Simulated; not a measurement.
Method: DFT PBE, scalar-relativistic, plane waves, PAW. Settings: cutoff 420 eV, Γ-centred meshes spaced at most about 0.3 Å⁻¹, and about 0.25 Å⁻¹ or finer for metals (2π included), Gaussian smearing. No spin polarisation.

Each guess is relaxed in cell and atoms at zero pressure, on a coarse mesh first where it starts far from rest and then on a converged one. The steps can't lower the symmetry of the start, but it can rise. Energies are static (0 K, no zero-point motion).

Two unrelaxed guesses for Hf2AlN3:

A.

```yaml
crystal:
  lattice:
    - [3.43198, 0.00000, 0.00000]
    - [-1.71599, 2.97219, 0.00000]
    - [0.00000, 0.00000, 8.40661]
  atoms:
    - { symbol: Hf, position: [0.00000, 0.00000, 0.00000] }
    - { symbol: Hf, position: [0.33333, 0.66667, 0.33333] }
    - { symbol: Al, position: [0.66667, 0.33333, 0.66667] }
    - { symbol: N, position: [0.00000, 0.00000, 0.75000] }
    - { symbol: N, position: [0.66667, 0.33333, 0.41667] }
    - { symbol: N, position: [0.33333, 0.66667, 0.08333] }
```

B.

```yaml
crystal:
  lattice:
    - [3.36761, 0.00000, 0.00000]
    - [-1.68381, 2.91644, 0.00000]
    - [0.00000, 0.00000, 17.46214]
  atoms:
    - { symbol: Hf, position: [0.66667, 0.33333, 0.08333] }
    - { symbol: Hf, position: [0.66667, 0.33333, 0.41667] }
    - { symbol: Hf, position: [0.33333, 0.66667, 0.91667] }
    - { symbol: Hf, position: [0.33333, 0.66667, 0.58333] }
    - { symbol: Al, position: [0.66667, 0.33333, 0.75000] }
    - { symbol: Al, position: [0.33333, 0.66667, 0.25000] }
    - { symbol: N, position: [0.00000, 0.00000, 0.83333] }
    - { symbol: N, position: [0.00000, 0.00000, 0.16667] }
    - { symbol: N, position: [0.00000, 0.00000, 0.50000] }
    - { symbol: N, position: [0.00000, 0.00000, 0.00000] }
    - { symbol: N, position: [0.00000, 0.00000, 0.33333] }
    - { symbol: N, position: [0.00000, 0.00000, 0.66667] }
```

Question: Which guess leads to the lower structure, and by how much?

Answer: A ends lower, by 23 meV/atom. A: P3m1 at 14.3 Å³/atom → P3m1 at 13.6 Å³/atom; B: P6_3/mmc at 14.3 Å³/atom → P6_3/mmc at 11.0 Å³/atom. Counting N atoms around Al and Hf (those within 1.25 times the shortest such distance or 1.15 times the sum of covalent radii, 1.27 where that leaves under three), the end of A has Hf 4, Al 4 and the end of B has Hf 6, Al 6. End of A. Conventional cell: a = 3.364 Å, c = 8.300 Å. Hf on its first site is surrounded by 4 N at 2.10–2.16 Å; around Al lie 4 N at 1.95–2.00 Å; N on its first site is surrounded by 3 Al at 2.00 Å and 1 Hf at 2.16 Å; 3 more sites not described. End of B. Conventional cell: a = 3.071 Å, c = 16.145 Å. Hf is surrounded by 6 N at 2.23–2.29 Å, 9 Hf at 3.07–3.23 Å and 3 Al at 3.22 Å; around Al lie 6 N at 2.17 Å, 6 Al at 3.07 Å and 6 Hf at 3.22 Å; around N on a site of symmetry 3m lie 3 Al at 2.17 Å, 3 Hf at 2.29 Å and 1 N at 2.49 Å; 1 more site not described.

Ends held by symmetry can be saddle points. Neither end is the lowest form computed: that has Hf and Al ordered on rock salt sites, space group P-3m1 (No. 164) and lies 140 meV/atom below the better end. For metals, differences of a few meV/atom aren't resolved. These runs have no spin–orbit coupling, which can matter for Hf. Some types were kept out of the candidates beforehand, so the set may lack a known form.
